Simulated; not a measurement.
**Kick test of a cell of Zn3CdTe4**

The structure comes from a generated guess, relaxed at this level; another structure or a mixture of phases may lie lower.

Level of theory: DFT PBE, scalar-relativistic, plane waves, PAW. Plane waves to 420 eV, a k mesh through Γ of 6×4×6 on the computed 8-atom cell and Gaussian smearing (0.02 eV); no spin polarisation.

The cell below (8 atoms, space group Pmm2 (No. 25)) is relaxed within its symmetry.

```
Zn Cd Te
1.0
     4.43807    0.00000    0.00000
     0.00000    8.89850    0.00000
     0.00000    0.00000    6.29377
Zn Cd Te
3 1 4
Cartesian
  0.0000 6.7468 0.0019
  2.2190 0.0000 3.1525
  0.0000 2.1517 0.0019
  2.2190 4.4493 3.1519
  2.2190 6.7805 4.7800
  0.0000 0.0000 1.6211
  2.2190 2.1180 4.7800
  0.0000 4.4493 1.3921
```

For the test it was strained at random (σ = 1.5 % a component), the atoms were moved at random (σ = 0.15 Å), and all was relaxed again on a coarse 4×2×2 mesh (in the run’s order of axes) with 0.10 eV smearing, with no symmetry imposed.

These runs have no spin–orbit coupling, which can matter for Te.

Q: Is the structure stable against such a distortion?

A: It returns, within 1 meV/atom of the unmoved cell on that mesh and with the same symmetry when read at 0.1 Å. No instability shows in this cell; modes of other wave vectors, which need another repeat, aren't tested.

Wall-clock times with 8 atoms in the input, where recorded: PBE single point, 8.2 s; PBE cell relaxation (2 runs), 87 s to 3.6 min each. They ran on one thread of Intel Xeon 6975P-C (Granite Rapids). Launch command: `dft run input.yaml --threads 1 --pin off --max-ram 2560MiB --backend cpu --events-out ev --progress --plain --runs-dir out`. This isn't a like-for-like benchmark. The hosts were shared with other jobs. The program was a development build.
